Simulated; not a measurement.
# TePd (F-43m): equation of state

How stiff is TePd in PBE, and what volume does it want? The cell is scaled to several volumes.

Program: an electronic-structure code. These are calculated values, not measurements. Logs are shortened: lines on timing, memory, paths and dates and some standing lists are left out, and cuts for length are marked.

### Step 1. The structure

Symmetry: F-43m, No. 216, cubic system. The conventional cell has a = 6.621 Å, b = 6.621 Å, c = 6.621 Å, α = 90.00°, β = 90.00°, γ = 90.00°. Pd (site symmetry -43m) is surrounded by 4 Te at 2.87 Å. Around Te (site symmetry -43m) lie 4 Pd at 2.87 Å.

Measurements of this composition are mostly on another form, of space group No. 194.

### Step 2. Single point, PBE, 34.11 Å³/atom (volume scaled by 0.94)

input.yaml reads:

```yaml
crystal:
  lattice:
    - [0.0, 3.2430167527, 3.2430167527]
    - [3.2430167527, 0.0, 3.2430167527]
    - [3.2430167527, 3.2430167527, 0.0]
  atoms:
    - { symbol: Pd, position: [0.0, 0.0, 0.0] }
    - { symbol: Te, position: [0.25, 0.25, 0.25] }
hamiltonian:
  xc: pbe
  pseudopotentials: { kind: paw }
kpoints:
  mp_grid: { grid: [7, 7, 7] }
scf:
  occupations: { method: fermi_dirac, width: 0.05 }
output:
  forces: true
  stress: true
  eigenvalues: true
```

Potentials or basis: built-in PAW.

On the command line:

```bash
> dft run input.yaml --threads 2 --pin off --max-ram 5632MiB --backend cpu --events-out ev --progress --plain --runs-dir out
```

Log:

```text
Warning: RAYON_NUM_THREADS=2 ignored (pool sized by the plan → 2); use --threads N
Engine: dft, x86_64-unknown-linux-gnu
Pseudopotentials: kind: paw
Pseudopotential: Pd, paw, valence charge 18, recommended cutoff 420 eV (normal), Pd.paw
Pseudopotential: Te, paw, valence charge 16, recommended cutoff 420 eV (normal), Te.paw
Functional definition: PBE
  parameter kappa = 0.804
  parameter beta = 0.06672455060314922
  exchange = pbe_x(kappa = kappa, mu = beta*pi^2/3)
  correlation = pbe_c(beta = beta)
Crystal: 2 atoms, lattice volume = 68.215 Å³
Basis set: ecut = 420 eV, 1363 PW (Γ), exchange–correlation on 64×64×64 points (8 copies of the dense FFT grid, shifted against one another)
Bands: 21, of which v1, the nominal top of the filled ones, is band 17 counted from 1 (16 counted from 0)
Symmetry: 24 space group operations
Space group: F-43m (ITA 216), of the structure as read, at distance tolerance 4.1e-5 Å
k-points: 20 of 343 (time reversal used)
Non-local potential: Pd, projectors of the file, l = 0: 2, l = 1: 2, l = 2: 2, l = 3: 1
Non-local potential: Te, projectors of the file, l = 0: 2, l = 1: 2, l = 2: 2, l = 3: 2
PAW form: soft (Blöchl's): semilocal exchange-correlation on the pseudo side does not see the compensation charge
PAW one-centre angular grid: Pd, 590 points (default); XC on 64 Gauss nodes
PAW one-centre angular grid: Te, 590 points (default); XC on 64 Gauss nodes
Initial density: superposition of atomic densities (neutral atoms: chi_scale 0, normalization atom), corrected by the library's trained network
Initial wavefunctions: pseudopotential atomic-orbital guess
Functional: x = pbe(κ = 0.804, μ = 0.2195149727645171), c = pbe(β = 0.06672455060314922)
SCF iter   1: F=—  HF=-13952.710652 eV  |F-HF|=—  |Δ(HF+E_count)|=         —  Δρ=2.02e-3  dr2=3.76e-3  ethr=1.77e-3  ⟨swp⟩=6.0  Hψ=2100  notcnv=0
preconditioner: auto → LDOS  [metal: Δε(μ)=0.053 eV  Ē_g=7.613 eV  σ=0.050 eV  W_gap=0.25  n_scr=14 (ndim 8)  ℏωp=18.0 eV  f_vac=0.174  D(μ)=2.92/eV (n_scr^D=26)  β→1.0]
SCF iter   2: F=—  HF=-13952.711311 eV  |F-HF|=—  |Δ(HF+E_count)|=   6.59e-4  Δρ=5.18e-4  dr2=3.02e-4  ethr=1.11e-5  ⟨swp⟩=2.0  Hψ=814  notcnv=0
SCF iter   3: F=—  HF=-13952.711372 eV  |F-HF|=—  |Δ(HF+E_count)|=   6.12e-5  Δρ=4.31e-4  dr2=1.25e-4  ethr=8.89e-7  ⟨swp⟩=2.2  Hψ=686  notcnv=0
SCF iter   4: F=—  HF=-13952.711343 eV  |F-HF|=—  |Δ(HF+E_count)|=   2.91e-5  Δρ=5.80e-5  dr2=1.58e-6  ethr=3.66e-7  ⟨swp⟩=2.5  Hψ=696  notcnv=0
SCF iter   5: F=—  HF=-13952.711350 eV  |F-HF|=—  |Δ(HF+E_count)|=   7.34e-6  Δρ=8.07e-6  dr2=4.70e-8  ethr=4.64e-9  ⟨swp⟩=2.0  Hψ=699  notcnv=0
SCF iter   6: F=-13952.711350 eV  HF=-13952.711350 eV  |F-HF|=9.12e-9  |Δ(HF+E_count)|=   1.77e-7  Δρ=3.46e-6  dr2=1.32e-8  ethr=1.38e-10  ⟨swp⟩=3.1  Hψ=1550  notcnv=0
SCF 1 converged in 6 iterations: F = -13952.711350 eV  dr2 = 1.32e-8
SCF converged after 6 iterations
Free energy (F): -13952.711350 eV
Harris-Foulkes:  -13952.711350 eV  (|F-HF|=9.12e-9)
Internal energy: -13952.688924 eV  (E = F + TS)
E sigma→0 (E₀):  -13952.700137 eV
Entropy (-TS):   -0.022427 eV (-11.213 meV/atom)
Fermi energy:    6.877060 eV
--- Per-component energies (eV) ---
  E_band       = -650.677775
  E_kinetic    = 689.599984
  E_local      = -4538.959420  (includes V_loc(G=0)·N_el)
  E_nonlocal   = -91.898578
  E_hartree    = 2156.413542
  E_xc         = -289.387534
  E_vxc        = -310.842184  (∫ρ·V_xc dr)
  E_paw        = -8413.840305  (= ΣΔE_a)
  E_vpaw       = -711.407036  (= ΣTr[D̂ρ^β])
  E_aug_tail   = 0.000029  (compensation charges beyond the density's cutoff)
  E_ewald      = -3464.616642
  E_smearing   = -0.022427  (= −TS)
  E_closure    = 0.000000  (closes the sum)
  Σ components = -13952.711350   (vs F -13952.711350, Δ=0.00e0)
--- Forces (eV/Å), atoms counted from 1 ---
  atom   1  Pd    -0.00000000    -0.00000000    -0.00000000
  atom   2  Te    -0.00000000     0.00000000     0.00000000
  max |Σ_I F_I| component: 3.93e-17 eV/Å
--- Stress (GPa, compression-positive) ---
       -8.170267       0.000000       0.000000
        0.000000      -8.170267      -0.000000
        0.000000      -0.000000      -8.170267
  P = ⅓ Tr σ = -8.1703 GPa (-81.703 kbar)
--- Band table (eV; the first three rows and the last of 20) ---
  k-point 0: bands = ["-76.9278", "-42.6693", "-42.6693", "-42.6693", "-29.9055", "-29.9055", "-29.9055", "-29.9018", "-29.9018", "-4.2405", "3.5790", "3.5790", "3.5790", "4.9410", "4.9410", "8.3723", "8.3723", "8.3723", "9.0432", "12.8707", "12.8707"]
  k-point 1: bands = ["-76.9278", "-42.6694", "-42.6693", "-42.6693", "-29.9056", "-29.9055", "-29.9055", "-29.9018", "-29.9018", "-4.1638", "3.5020", "3.6188", "3.6188", "4.9327", "4.9327", "7.3244", "8.1814", "8.1814", "9.8606", "12.7311", "13.1277"]
  k-point 2: bands = ["-76.9278", "-42.6695", "-42.6693", "-42.6693", "-29.9058", "-29.9054", "-29.9054", "-29.9017", "-29.9017", "-3.9818", "3.3676", "3.7031", "3.7031", "4.9366", "4.9366", "6.0624", "7.7840", "7.7840", "10.2759", "13.4258", "13.4518"]
  k-point 19: bands = ["-76.9278", "-42.6696", "-42.6695", "-42.6694", "-29.9060", "-29.9056", "-29.9053", "-29.9018", "-29.9016", "-3.6646", "3.4583", "3.7201", "4.1179", "4.8273", "5.0366", "5.3538", "5.7520", "6.5115", "11.9915", "12.7856", "13.9324"]
```

It took 4.4 s on 2 threads of AMD EPYC 7R13 (Zen 3), shared host; peak memory 0.39 GiB.

Results:

- Free energy: -13952.7114 eV
- Pressure: -8.2 GPa
- Band gap on the k mesh: none (metal or under the smearing width)

### Step 3. Single point, PBE, 34.83 Å³/atom (volume scaled by 0.96)

Changes to input.yaml since step 2:

```diff
@@ -2,5 +2,5 @@
   lattice:
-    - [0.0, 3.2430167527, 3.2430167527]
-    - [3.2430167527, 0.0, 3.2430167527]
-    - [3.2430167527, 3.2430167527, 0.0]
+    - [0.0, 3.2658556514, 3.2658556514]
+    - [3.2658556514, 0.0, 3.2658556514]
+    - [3.2658556514, 3.2658556514, 0.0]
   atoms:
```

Potentials or basis: built-in PAW.

On the command line:

```bash
> dft run input.yaml --threads 2 --pin off --max-ram 5632MiB --backend cpu --events-out ev --progress --plain --runs-dir out
```

Run time: 4.2 s. Hardware: 2 threads of AMD EPYC 7R13 (Zen 3), shared host; peak memory 0.39 GiB.

The run converged. Its results:

- Free energy: -13952.6357 eV
- Pressure: -8.5 GPa
- Band gap on the k mesh: none (metal or under the smearing width)

### Step 4. Single point, PBE, 35.56 Å³/atom (volume scaled by 0.98)

Changes to input.yaml since step 3:

```diff
@@ -2,5 +2,5 @@
   lattice:
-    - [0.0, 3.2658556514, 3.2658556514]
-    - [3.2658556514, 0.0, 3.2658556514]
-    - [3.2658556514, 3.2658556514, 0.0]
+    - [0.0, 3.2883795055, 3.2883795055]
+    - [3.2883795055, 0.0, 3.2883795055]
+    - [3.2883795055, 3.2883795055, 0.0]
   atoms:
```

On the command line:

```bash
> dft run input.yaml --threads 2 --pin off --max-ram 5632MiB --backend cpu --events-out ev --progress --plain --runs-dir out
```

Run time: 2.9 s. Hardware: 2 threads of AMD EPYC 7R13 (Zen 3), shared host; peak memory 0.39 GiB.

The run converged. Its results:

```
Free energy            : -13952.5573 eV
Pressure               : -8.8 GPa
Band gap on the k mesh : none (metal or under the smearing width)
```

### Step 5. Single point, PBE, 36.28 Å³/atom

Changes to input.yaml since step 4:

```diff
@@ -2,5 +2,5 @@
   lattice:
-    - [0.0, 3.2883795055, 3.2883795055]
-    - [3.2883795055, 0.0, 3.2883795055]
-    - [3.2883795055, 3.2883795055, 0.0]
+    - [0.0, 3.31059896, 3.31059896]
+    - [3.31059896, 0.0, 3.31059896]
+    - [3.31059896, 3.31059896, 0.0]
   atoms:
```

On the command line:

```bash
> dft run input.yaml --threads 2 --pin off --max-ram 5632MiB --backend cpu --events-out ev --progress --plain --runs-dir out
```

Wall time 3.8 s (2 threads of AMD EPYC 7R13 (Zen 3), shared host); peak memory 0.39 GiB.

It converged, with:

```
Free energy            : -13952.4767 eV
Pressure               : -9.0 GPa
Band gap on the k mesh : none (metal or under the smearing width)
```

### Step 6. Single point, PBE, 37.01 Å³/atom (volume scaled by 1.02)

Changes to input.yaml since step 5:

```diff
@@ -2,5 +2,5 @@
   lattice:
-    - [0.0, 3.31059896, 3.31059896]
-    - [3.31059896, 0.0, 3.31059896]
-    - [3.31059896, 3.31059896, 0.0]
+    - [0.0, 3.3325240954, 3.3325240954]
+    - [3.3325240954, 0.0, 3.3325240954]
+    - [3.3325240954, 3.3325240954, 0.0]
   atoms:
@@ -19 +19,5 @@
   eigenvalues: true
+  write_density: true
+  write_potential: true
+  elf: true
+  volumetric_format: npy
```

Potentials or basis: built-in PAW.

On the command line:

```bash
> dft run input.yaml --threads 2 --pin off --max-ram 5632MiB --backend cpu --events-out ev --progress --plain --runs-dir out
```

Log:

```text
Warning: RAYON_NUM_THREADS=2 ignored (pool sized by the plan → 2); use --threads N
[... 9 set-up lines as earlier in the session ...]
Crystal: 2 atoms, lattice volume = 74.020 Å³
[... 35 lines left out ...]
  E_xc         = -288.520617
  E_vxc        = -309.629023  (∫ρ·V_xc dr)
  E_paw        = -8413.881153  (= ΣΔE_a)
  E_vpaw       = -711.441798  (= ΣTr[D̂ρ^β])
  E_aug_tail   = 0.000019  (compensation charges beyond the density's cutoff)
  E_ewald      = -3371.561462
  E_smearing   = -0.023957  (= −TS)
  E_closure    = 0.000000  (closes the sum)
  Σ components = -13952.394250   (vs F -13952.394250, Δ=0.00e0)
--- Forces (eV/Å), atoms counted from 1 ---
  atom   1  Pd    -0.00000000    -0.00000000     0.00000000
  atom   2  Te    -0.00000000     0.00000000    -0.00000000
  max |Σ_I F_I| component: 3.06e-17 eV/Å
--- Stress (GPa, compression-positive) ---
       -9.177373       0.000000       0.000000
        0.000000      -9.177373      -0.000000
        0.000000      -0.000000      -9.177373
  P = ⅓ Tr σ = -9.1774 GPa (-91.774 kbar)
--- Band table (eV; the first three rows and the last of 20) ---
  k-point 0: bands = ["-77.7604", "-43.5019", "-43.5019", "-43.5019", "-30.8280", "-30.8280", "-30.8280", "-30.8261", "-30.8261", "-4.9660", "2.8841", "2.8841", "2.8841", "4.1351", "4.1351", "7.1489", "7.1489", "7.1489", "7.8173", "11.8009", "11.8009"]
  k-point 1: bands = ["-77.7604", "-43.5020", "-43.5019", "-43.5019", "-30.8281", "-30.8280", "-30.8280", "-30.8261", "-30.8261", "-4.9033", "2.8151", "2.9193", "2.9193", "4.1285", "4.1285", "6.2123", "6.9880", "6.9880", "8.6038", "11.6155", "12.0299"]
  k-point 2: bands = ["-77.7604", "-43.5021", "-43.5019", "-43.5019", "-30.8282", "-30.8280", "-30.8280", "-30.8261", "-30.8261", "-4.7557", "2.6942", "2.9947", "2.9947", "4.1320", "4.1320", "5.0991", "6.6483", "6.6483", "9.0744", "12.1662", "12.3279"]
  k-point 19: bands = ["-77.7604", "-43.5021", "-43.5021", "-43.5020", "-30.8283", "-30.8281", "-30.8278", "-30.8261", "-30.8260", "-4.5012", "2.7769", "3.0029", "3.3585", "4.0382", "4.2221", "4.4686", "4.8912", "5.5423", "10.7909", "11.5215", "12.7085"]
```

rho_z.tsv:

```text
# z_ang	rho[e/angstrom^3]
# format = dft-planar-average/11
# lattice	0.000000000	3.332524095	3.332524095
# lattice	3.332524095	0.000000000	3.332524095
# lattice	3.332524095	3.332524095	0.000000000
# sites	2
# site	46	0.000000000	0.000000000	0.000000000
# site	52	1.666262048	1.666262048	1.666262048
0.000000	9.642252e-1
0.147278	9.618884e-1
0.294556	9.135107e-1
0.441834	8.448278e-1
0.589113	7.915948e-1
0.736391	7.809083e-1
[... 24 lines left out ...]
4.418344	8.017180e-1
4.565623	9.108370e-1
```

v_z.tsv:

```text
# z_ang	v_es[eV]	v_tot[eV]
# format = dft-planar-average/11
# xc	pbe
# density_cutoff_ev	1680
# datasets	Pd=:simpson_from_first_knot:soft	Te=:simpson_from_first_knot:soft
# lattice	0.000000000	3.332524095	3.332524095
# lattice	3.332524095	0.000000000	3.332524095
# lattice	3.332524095	3.332524095	0.000000000
# sites	2
# site	46	0.000000000	0.000000000	0.000000000
# site	52	1.666262048	1.666262048	1.666262048
0.000000	3.165324e-1	-1.007250e1
0.147278	-3.286698e-1	-1.100786e1
0.294556	-3.856277e-1	-1.126802e1
0.441834	2.209015e-1	-1.078440e1
0.589113	1.410202e0	-9.620956e0
0.736391	3.006999e0	-7.929213e0
[... 24 lines left out ...]
4.418344	2.474709e0	-7.070219e0
4.565623	1.319795e0	-8.687510e0
```

It took 5.2 s on 2 threads of AMD EPYC 7R13 (Zen 3), shared host; peak memory 0.4 GiB.

Results:

| Item | Value |
| --- | --- |
| Free energy | -13952.3943 eV |
| Pressure | -9.2 GPa |
| Band gap on the k mesh | none (metal or under the smearing width) |

### Step 7. Single point, PBE, 37.74 Å³/atom (volume scaled by 1.04)

input.yaml reads:

```yaml
crystal:
  lattice:
    - [0.0, 3.3541644686, 3.3541644686]
    - [3.3541644686, 0.0, 3.3541644686]
    - [3.3541644686, 3.3541644686, 0.0]
  atoms:
    - { symbol: Pd, position: [0.0, 0.0, 0.0] }
    - { symbol: Te, position: [0.25, 0.25, 0.25] }
hamiltonian:
  xc: pbe
  pseudopotentials: { kind: paw }
kpoints:
  mp_grid: { grid: [7, 7, 7] }
scf:
  occupations: { method: fermi_dirac, width: 0.05 }
output:
  forces: true
  stress: true
  eigenvalues: true
```

On the command line:

```bash
> dft run input.yaml --threads 2 --pin off --max-ram 5632MiB --backend cpu --events-out ev --progress --plain --runs-dir out
```

Wall time 2.9 s (2 threads of AMD EPYC 7R13 (Zen 3), shared host); peak memory 0.41 GiB.

Results (log left out):

```
Free energy            : -13952.3105 eV
Pressure               : -9.3 GPa
Band gap on the k mesh : none (metal or under the smearing width)
```

### Step 8. Single point, PBE, 38.46 Å³/atom (volume scaled by 1.06)

Changes to input.yaml since step 7:

```diff
@@ -2,5 +2,5 @@
   lattice:
-    - [0.0, 3.3541644686, 3.3541644686]
-    - [3.3541644686, 0.0, 3.3541644686]
-    - [3.3541644686, 3.3541644686, 0.0]
+    - [0.0, 3.3755291495, 3.3755291495]
+    - [3.3755291495, 0.0, 3.3755291495]
+    - [3.3755291495, 3.3755291495, 0.0]
   atoms:
@@ -19 +19,5 @@
   eigenvalues: true
+  write_density: true
+  write_potential: true
+  elf: true
+  volumetric_format: npy
```

On the command line:

```bash
> dft run input.yaml --threads 2 --pin off --max-ram 5632MiB --backend cpu --events-out ev --progress --plain --runs-dir out
```

Run time: 3.6 s. Hardware: 2 threads of AMD EPYC 7R13 (Zen 3), shared host; peak memory 0.41 GiB.

Results (log left out):

```
Free energy            : -13952.2258 eV
Pressure               : -9.4 GPa
Band gap on the k mesh : none (metal or under the smearing width)
```

### Step 9. Equation of state, PBE

Potentials or basis: built-in PAW.

This step only gathers the single runs of the series.

What came out:

| Property | Result |
| --- | --- |
| Equilibrium volume | outside the volumes run |

Energy against volume, from the lowest point:
| volume (Å³/atom) | energy (meV/atom) |
| --- | --- |
| 34.107 | 0.00 |
| 34.833 | 37.81 |
| 35.559 | 77.02 |
| 36.284 | 117.35 |
| 37.010 | 158.55 |
| 37.736 | 200.41 |
| 38.461 | 242.76 |
